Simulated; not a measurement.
A Si vacancy next to an O vacancy in rutile SiO2, 70 atoms, charge 0

All numbers come from an electronic-structure code (PAW, plane waves, no spin–orbit coupling) at the single k point (¼, ¼, ¼) without its symmetry partners. The atoms were relaxed with PBEsol in a fixed cell; other functionals are single points on those atoms unless said otherwise. The valence top and gap of the host come from its small cell on a dense mesh, with the band extrema sought between the mesh points, lined up by the mean potential, PBEsol gap 5.35 eV, r²SCAN gap 6.36 eV.

Cell: a = 8.389 Å, b = 8.389 Å, c = 8.036 Å, α = 90.00°, β = 90.00°, γ = 90.00°.

Nearest atoms after relaxation, from the placed atom (for vacancies from the middle of the vacant sites): O at 1.90 Å, O at 2.07 Å, O at 2.07 Å, O at 2.21 Å, Si at 2.26 Å, O at 2.70 Å, O at 2.71 Å, Si at 2.72 Å.

Chemical potentials μ are those of reference phases of the elements at zero temperature by the same functional (the usual solids, diamond for C, grey Sn, and the molecules H2, N2, O2, F2, Cl2, Br2 and S8).

```
functional  E(defect) − E(host) − Σ nμ + q·E_VBM (eV)  monopole (eV)  alignment (eV)  formation energy at E_F = VBM (eV)  moment (μB)              wall time, shared host
    PBEsol                                      14.22           0.00            0.00                               14.22          0.0  8.9 s on NVIDIA GB200 (relaxation)
    r²SCAN                                      15.00           0.00            0.00                               15.00          2.0               4.3 s on NVIDIA GB200
```

r²SCAN one-electron levels near the gap (the ten most localised at most), from the host's valence top:

| level (eV) | spin | filling | atoms sharing it | element of the atom with most weight |
| --- | --- | --- | --- | --- |
| -0.21 | down | 0.01 | 8.7 | O |
| 0.03 | down | 0.00 | 16.8 | O |
| 4.74 | up | 0.00 | 7.8 | Si |
| 4.76 | down | 0.00 | 7.8 | Si |

PBEsol tends to spread a hole over several anions where a hybrid would trap it on one, and single points on PBEsol atoms lack that distortion.

All elements are taken at their own reference at once; growth conditions shift these energies, within the limits that competing phases set.

One k point and a cell of this size can leave errors of several tenths of an eV in such numbers.
